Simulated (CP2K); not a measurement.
Crystal: TiO.

```
Ti O
1.0
     3.00939    0.00000    0.00000
     0.00000    3.00939    0.00000
     0.00000    0.00000    3.68042
Ti O
1 1
Cartesian
  0.0000 0.0000 0.0000
  0.0000 0.0000 1.8402
```

The cell was built by a generator and needn't be a form met in nature.

Base run:

- Program: CP2K 2026.2
- Functional: PBE
- Potentials or basis: POTENTIAL_UZH Ti GTH-PBE-q12, O GTH-PBE-q6; TZVP-MOLOPT-PBE-GTH basis
- Density cutoff: 11565 eV
- k mesh: 9 × 9 × 7
- Occupations: fermi-dirac, width 0.05 eV
- Spin: no spin polarisation

Its results: band gap on the k mesh none (metal or under the smearing width); pressure 0.7 GPa.

Task: After a change of settings the same cell gave: band gap on the k mesh none (metal or under the smearing width); pressure -2.7 GPa. Which change was it?
A. functional from PBE to optB88-vdW
B. functional from PBE to TASK
C. functional from PBE to LDA
D. functional from PBE to PBEsol

Result: D.

PBEsol binds more tightly than PBE, so the same cell stands under less pressure.

Caveats: the basis of atomic orbitals isn't converged, which shifts pressures, moduli and gaps; semilocal functionals often make such compounds metallic where correlation or magnetic order opens a gap, which also shifts bond lengths; the potentials were made for another functional, which shifts forces and pressure (some runs).

Not every run made on this cell is shown here.

Time and hardware: 8 timed runs behind this (inputs of 2 atoms) took 25 to 64 s of wall time each (median 29 s), on one thread of AMD EPYC 9R45 (Zen 5) or Arm Neoverse V1. Of these: PBE single point, 51 s. Launch command of the longest: `OMP_NUM_THREADS=1 cp2k.psmp -i tio_charges.inp -o tio_charges.out`. The hosts were shared, so the times are rough.
